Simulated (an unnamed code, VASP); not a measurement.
**Two plane-wave programs on ZnO**

```
Zn O
1.0
     3.25000    0.00000    0.00000
     0.00000    5.21000    0.00000
     0.00000    0.00000    5.57556
Zn O
4 4
Cartesian
  0.0000 0.0012 0.0030
  1.6250 2.6062 0.9263
  1.6250 0.0012 2.7907
  0.0000 2.6062 3.7141
  0.0000 1.9786 0.0061
  1.6250 4.5836 0.9231
  1.6250 1.9786 2.7939
  0.0000 4.5836 3.7109
```

Alike in both runs: functional PBEsol; k mesh 6 × 4 × 4; no spin polarisation.

The unnamed code relaxed the structure, and its values are those at the end. VASP's run is a single point on that final structure, the one shown.

|  | VASP | unnamed code |
| --- | --- | --- |
| version | VASP 6.6.1 | unnamed code |
| potentials or method | VASP PAW PBE potentials, release 64 (Zn, O) | scalar-relativistic, plane waves, PAW |
| plane-wave cutoff (eV) | 520 | 420 |
| occupations | gaussian, width 0.01 eV | fixed |
| valence electrons in the cell | 72 | 72 |

```tsv
	VASP	unnamed code	unnamed code less VASP
gap on the k mesh at the Fermi level (eV)	0.68	0.69	+0.014
least direct gap on the mesh (eV)	0.68	0.69	+0.014
pressure (GPa)	0.7	-0.3	-0.97
```

Caveats: the PAW data sets were made with another functional, which shifts forces and pressure a little (VASP). As with any semilocal functional, this PBEsol gap is likely too small.

Cost of the runs:

|  | unnamed code | VASP |
| --- | --- | --- |
| wall time | 12 s | not given |
| run on | 4 threads | 1 core |
| processor | Intel Xeon 6975P-C (Granite Rapids) | Intel Xeon 6975P-C (Granite Rapids) |
| launch command | `dft run input.yaml --threads 4 --pin off --max-ram 11264MiB --backend cpu --events-out ev --progress --plain --runs-dir out` | `mpirun -np 1 vasp_std > vasp.out` |

Each run was timed once on a host shared with other jobs, which can slow it. The unnamed code's time covers its whole relaxation, of 7 steps. The unnamed code was a development build. These times show the scale of the cost.
